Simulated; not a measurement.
**A sheet of SnSeS under strain**

A free-standing layer, 3 atoms in a cell of 3.745 × 3.745 Å at 120° (1T type), 3.08 Å between its outer nuclei, built from a prototype, its stability not tested in these runs. The program: PBE+D3(BJ), PAW, 420 eV, 9×9×1 mesh. It is strained by x per cent equally along both axes, atoms relaxed; y is the tensile stress along x per length. The small cell can't ripple, as a free sheet would under compression.

```tsv
x (%)	y (N/m)
-4.0	?
-2.0	-1.86
0.0	0.00
2.0	1.52
4.0	2.76
7.0	4.15
```

Fit y = c1 x + c2 x² to the other rows, give the stiffness, and predict the missing row.

Least squares on the rows shown. y = 0.8417 x − 0.03586 x². The stiffness C11 + C12 is 100 c1 = 84 N/m, and the parabola would peak at x = 12 %, far outside the rows, so that is no strength. At x = -4.0 the fit asked for gives -3.94 N/m. The run gave -4.12 N/m, so the fit is 0.18 N/m too high, 2.2 % of the span of the series, against an rms of 0.03 N/m on the fitted rows. The row lies outside the fitted range. With a term in x³ added, a fit to the same known rows predicts -4.09 N/m, so most of the miss is curvature that the known rows already hold.

Wall-clock times with 3 atoms in the input, where recorded: PBE+D3(BJ) relaxation (5 runs), 41 to 54 s each; PBE+D3(BJ) cell relaxation, 68 s. They ran on one thread (processor not recorded). This isn't a like-for-like benchmark. The program was a development build.
